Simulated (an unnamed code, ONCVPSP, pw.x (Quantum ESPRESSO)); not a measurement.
Equation-of-state test of one ONCV potential (Si)

ONCVPSP 4.0.1.1 (patched build) input, shortened (lines: element, Z, core and valence counts, functional; n l f; lmax; l rc ep ncon nbas qcut; lloc lpopt rc5 dvloc0; l nproj debl; icmod fcfact rcfact), PBE, scalar-relativistic:

```
  Si 14.00    3    2        4      upf
    1    0    2.00
    2    0    2.00
    2    1    6.00
    3    0    2.00
    3    1    2.00
    2
    0    1.55    0.00    4    7    3.30
    1    1.55    0.00    4    9    6.00
    2    1.85    0.10    3    7    4.70
    1    5    1.55    0.00
    0    2    0.50
    1    0    1.50
    2    2    3.50
    3    5.75    1.55
```

Crystal test: diamond Si in pw.x 7.5, no spin, 8³ k-points, Fermi–Dirac smearing 0.01 Ry, cutoffs 80/320 Ry. The reference is all-electron LAPW (unnamed code) with the same functional, mesh and smearing; V0 and B0 come from Birch–Murnaghan fits to the pressures at five volumes. Errors are pseudo minus all-electron; Δ is the rms difference of the E(V) curves that follow from these fits, minima aligned, over ±6 % about the mean V0. Mesh and smearing are coarse, so the numbers serve the comparison and aren't converged zero-temperature values; the lattice is a test structure that the element need not adopt.

```tsv
V (Å³/atom)	P all-electron (GPa)	P pseudo (GPa)
19.440	5.01	4.16
19.951	2.31	1.47
20.463	-0.05	-0.89
20.975	-2.12	-2.94
21.486	-3.93	-4.74
```

All-electron: a0 = 5.469 Å (V0 = 20.45 Å³/atom), B0 = 88.5 GPa.

Pseudopotential: mean pressure error (GPa): -0.83; a0 (Å): 5.452; a0 error (%): -0.31; B0 error (%): +3.7; Δ (meV/atom): 3.7.

Q: At the middle volume, how do free energy and pressure move when the wave cutoff is lowered (ecutrho kept at four times it)?

A:

| cutoff (Ry) | shift of F (meV/atom) | shift of P (GPa) |
| --- | --- | --- |
| 36 | +14.7 | -0.14 |
| 48 | +8.3 | +0.10 |
| 64 | +4.2 | +0.05 |

The run at the middle volume (29 k-points, 8 iterations) took about 38 s on one core of a shared host (Neoverse-N1, 64 threads, 124 GiB, load 52).
